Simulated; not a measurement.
**GdMg3 (BiF3 type): zero-pressure volume and bulk modulus with rPW86-PBE + rVV10**

An exercise on one series of results from a longer session: the logs are not shown, and one member is left open.

Method: DFT rPW86-PBE + rVV10 with U = 6 eV on Gd 4f, scalar-relativistic, plane waves, PAW.

2 further runs of the same task are left out: 1 that didn't finish, 1 set aside as unsound or not needed.

**The starting structure**

The structure is cubic, space group Fm-3m (No. 225). Conventional cell: a = 7.310 Å, b = 7.310 Å, c = 7.310 Å, α = 90.00°, β = 90.00°, γ = 90.00°. Gd (site symmetry m-3m) has 8 Mg at 3.17 Å as nearest neighbours. Mg (site symmetry m-3m) is surrounded by 8 Mg at 3.17 Å. Mg (site symmetry -43m) is surrounded by 4 Gd at 3.17 Å and 4 Mg at 3.17 Å.

Coordinates:

```cif
data_structure
_symmetry_space_group_name_H-M 'P 1'
_symmetry_Int_Tables_number 1
_cell_length_a 5.1689
_cell_length_b 5.1689
_cell_length_c 5.1689
_cell_angle_alpha 60.000
_cell_angle_beta 60.000
_cell_angle_gamma 60.000
_cell_volume 97.65
loop_
_atom_site_label
_atom_site_type_symbol
_atom_site_fract_x
_atom_site_fract_y
_atom_site_fract_z
_atom_site_occupancy
Gd1 Gd 0.00000 0.00000 0.00000 1
Mg1 Mg 0.50000 0.50000 0.50000 1
Mg2 Mg 0.25000 0.25000 0.25000 1
Mg3 Mg 0.75000 0.75000 0.75000 1
```

At PBE+U (U_eff = 6 eV on Gd 4f), an earlier run found 0.69 GPa for this cell of 24.414 Å³/atom (6×6×6 mesh), no gap, moments in the atoms' spheres Gd 7.17 μB.

The first run:

input.yaml reads:

```yaml
crystal:
  lattice:
    - [0.0, 3.6549990924, 3.6549990924]
    - [3.6549990924, 0.0, 3.6549990924]
    - [3.6549990924, 3.6549990924, 0.0]
  atoms:
    - { symbol: Gd, position: [0.0, 0.0, 0.0], spin: 7.89 }
    - { symbol: Mg, position: [0.5, 0.5, 0.5] }
    - { symbol: Mg, position: [0.25, 0.25, 0.25] }
    - { symbol: Mg, position: [0.75, 0.75, 0.75] }
basis:
  ecutwfc: 420
  ecutrho_ratio: 4
kpoints:
  mp_grid: { grid: [6, 6, 6] }
hamiltonian:
  xc: { exchange: rpw86, correlation: pbe }
  dispersion: rvv10
  hubbard: { sites: [{ species: Gd, l: f, u_eff: 6.0 }] }
scf:
  occupations: { method: gaussian, width: 0.05 }
  lower_state_search: "off"
output:
  forces: true
  stress: true
  eigenvalues: true
  populations: true
  hubbard: { sites: [{ species: Gd, l: f }] }
magnetization:
  spin_polarized: true
checkpoint:
  read: start.run
  write: ck
  compress: false
  write_wavefunctions: false
  write_every: 100000
```

start.run holds the state of a PBE+U run on this cell.

Run with:

```sh
> dft run input.yaml --threads 4 --pin off --max-ram 6144MiB --backend cpu --events-out ev --progress --plain --runs-dir out
```

Among the steps run: At the given cell; Stepping to 24.511 Å³/atom; Stepping to 24.433 Å³/atom; Volume × 0.98 of the new zero; Volume × 1.02 of the new zero; Volume × 0.96 of the new zero; Volume × 1.04 of the new zero.

One table of the session follows, with a row left open; its other results are not shown here.

It belongs to the step «Energy and pressure against volume». 

| volume (Å³/atom) | energy (meV/atom) | pressure (GPa) |
| --- | --- | --- |
| 23.455 | 5.50 | 1.83 |
| 23.944 | 1.35 | 0.88 |
| 24.433 | 0.00 | 0.00 |
| 24.921 | ? | ? |
| 25.410 | 4.85 | -1.53 |

**Question.** Estimate the row for volume (Å³/atom) = 24.921.

Worked estimate for «energy (meV/atom)». A straight line through the neighbours (24.433, 0.00) and (25.410, 4.85) gives 0.00 + (4.85 − 0.00) × (24.921 − 24.433) / (25.410 − 24.433) = 2.42; a parabola fitted to 3 rows on both sides gives 1.17.

The run gave: energy (meV/atom): 1.25; pressure (GPa): -0.80. In «energy (meV/atom)» the line misses by +1.17 and the parabola by -0.08.

To keep in mind: Warnings in the runs' records: filled band counts differ across k points.

Time and hardware: 8 of the runs behind this (inputs of 4 atoms) needed 2.3 to 4.8 s of wall time each (median 4.1 s), on 4 threads of Arm Neoverse V1. For example: PBE+U single point, 2.3 s. The hosts were shared, so the times are rough. The program was a development build.
